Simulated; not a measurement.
# Competing defect configurations in corundum Al2O3, charge 0

Calculated with an electronic-structure code (density functional theory, PAW, plane waves); no spin–orbit coupling unless a column names it. Supercell Al48O71H, charge 0, a = 9.548 Å, b = 9.548 Å, c = 13.014 Å, α = 90.00°, β = 90.00°, γ = 120.00°, the single k point (¼, ¼, ¼) without its symmetry partners. All starts hold the same atoms, so total energies compare directly. Each was relaxed with PBEsol in a fixed cell; other functionals are single points on PBEsol atoms.

Starts (places in fractions of the cell):
- start 1: an O vacancy and H started in the widest void, 1.03 Å apart on the ideal sites at (0.680, 0.514, 0.583; 0.672, 0.445, 0.647)
- start 2: H started on an O site at (0.680, 0.514, 0.583)

Q: Which start is likely to end lowest, and by about how much?

A: All starts ended in one structure, by their energies and neighbours.

| start | PBEsol energy above the lowest (eV) | HSE06 energy above the lowest (eV) | moment (μB; PBEsol, HSE06) | nearest atoms at the end (Å) |
| --- | --- | --- | --- | --- |
| start 1 | 0.00 | 0.00 | 1.0; 1.0 | Al 1.68, Al 1.85, Al 2.20, Al 2.23 |
| start 2 | 0.00 | 0.00 | 1.0; 1.0 | Al 1.68, Al 1.85, Al 2.20, Al 2.23 |

Nearest atoms count from the first placed atom, else from the first vacant site. Each end is a point of small forces, not tested as a minimum, and a lower structure may exist that no start reached.

Wall times with 120 atoms in the input: PBEsol relaxation (2 runs), 17 to 58 s each; HSE06 single point (2 runs), 67 to 96 s each. They ran on one NVIDIA GB300 or H100 GPU, with 4 to 8 threads of AMD EPYC 7R13 or Arm Neoverse V2. The times give a sense of scale, and aren't a controlled comparison. The hosts were shared, so the times are rough. The program was a development build.
